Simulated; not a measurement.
Theory: DFT PBE, scalar-relativistic, plane waves, PAW. Settings: cutoff 420 eV, Γ-centred meshes spaced at most about 0.3 Å⁻¹, and about 0.25 Å⁻¹ or finer for metals (2π included), Gaussian smearing. No spin polarisation.

All energies are static (0 K, no zero-point motion).

Compare these two cells of Li₃Os, each relaxed at this level.

A.

```
CELL_PARAMETERS angstrom
3.73151 0.00000 0.00000
0.00000 3.73151 0.00000
0.00000 0.00000 3.73151
ATOMIC_POSITIONS crystal
Li 0.00000 0.50000 0.50000
Li 0.50000 0.00000 0.50000
Li 0.50000 0.50000 0.00000
Os 0.00000 0.00000 0.00000
```

B.

```
CELL_PARAMETERS angstrom
5.23336 0.00000 0.00000
-2.61668 4.53222 0.00000
0.00000 0.00000 4.48936
ATOMIC_POSITIONS crystal
Li 0.82649 0.65298 0.25000
Li 0.17351 0.82649 0.75000
Li 0.34702 0.17351 0.25000
Li 0.17351 0.34702 0.75000
Li 0.82649 0.17351 0.25000
Li 0.65298 0.82649 0.75000
Os 0.33333 0.66667 0.25000
Os 0.66667 0.33333 0.75000
```

Problem. Which is lower in energy, and by how much?

Solution. A is lower, by 52 meV/atom. A has the Cu3Au (L1_2) type, space group Pm-3m (No. 221), 13.0 Å³/atom and no gap on its mesh; B has the Ni3Sn (D0_19) type, space group P6_3/mmc (No. 194), 13.3 Å³/atom and no gap. Even the lower one lies +0.54 eV/atom against the reference forms of the elements (uncorrected), so neither is stable at this level. In A, Li is surrounded by 4 Os at 2.64 Å and 8 Li at 2.64 Å; Os has 12 Li at 2.64 Å. In B, around Li lie 2 Li at 2.51 Å, 4 Os at 2.62–2.67 Å and 6 Li at 2.72–2.74 Å; Os is surrounded by 12 Li at 2.62–2.67 Å. Both come from invented guesses. The lowest form computed isn't among them: it has space group P-3m1 (No. 164), 15.1 Å³/atom and lies 0.42 eV/atom below the best shown.

Spin–orbit coupling, which can matter for Os, is left out. Cells relaxed within their symmetry can be saddle points. Some structure types and database cells were kept out of the candidates from the start, so a known form may be missing.
